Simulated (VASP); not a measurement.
## Static calculation, Hg2HO

System: Hg2HO (wurtzite prototype, strained and with displaced atoms), 4 atoms in the cell.

VASP input. INCAR
```
ISMEAR = -1
SIGMA = 0.15
ISIF = 2
LSORBIT = .TRUE.
MAGMOM = 0 0 0  0 0 0  0 0 0  0 0 0
LMAXMIX = 4
ISYM = -1
NBANDS = 56
LASPH = .TRUE.
NELM = 200
LREAL = .FALSE.
EDIFF = 1E-8
ALGO = Normal
GGA_COMPAT = .FALSE.
PREC = Accurate
ENCUT = 520.0
ISTART = 1
ICHARG = 0
NELMIN = 4
```

KPOINTS
```
mesh
0
Gamma
2 2 1
0.5 0.5 0
```

POSCAR
```
Hg2HO
1.0
     3.710283    0.033879   -0.111813
    -1.825802    3.222508    0.123257
    -0.182591    0.126997    5.939659
O H Hg
1 1 2
Direct
  0.936713 0.462382 0.283566
  0.261574 0.096200 0.893534
  0.944704 0.437628 0.651723
  0.297923 0.105876 0.145924
```

Potentials (PBE.64), in the order of POSCAR: O H Hg

The WAVECAR comes from an earlier, cheaper step on the same cell.

What the run gave

```
Pressure             : 6.59 GPa
Free energy TOTEN    : -8.0987 eV
Energy (σ→0)         : -8.0531 eV
Smearing term TS     : 22.8 meV/atom
Gap on the mesh      : none (metallic)
Valence electrons    : 31
Irreducible k-points : 4
```

```
atom  Fx (eV/Å)  Fy (eV/Å)  Fz (eV/Å)
  O1      0.536     -0.474      0.039
  H2     -0.084     -0.252     -3.163
 Hg3     -0.412      0.269      1.297
 Hg4     -0.040      0.457      1.828
```

Stress tensor in GPa, compression positive:
```
-2.02  4.40  3.41
 4.40  3.58 -1.26
 3.41 -1.26 18.20
```

VASP prints the stress at a fixed plane-wave basis, so it holds the Pulay stress of this cutoff.

The k-mesh is coarse, so these values belong to this mesh and can lie far from the converged ones. The elements were drawn onto a prototype; most such cells aren't known phases.

The VASP run behind this (4 atoms in its input) needed 26 s of wall time on one MPI rank (processor not recorded). Launch command: `vasp_ncl`. The host was shared with other jobs.
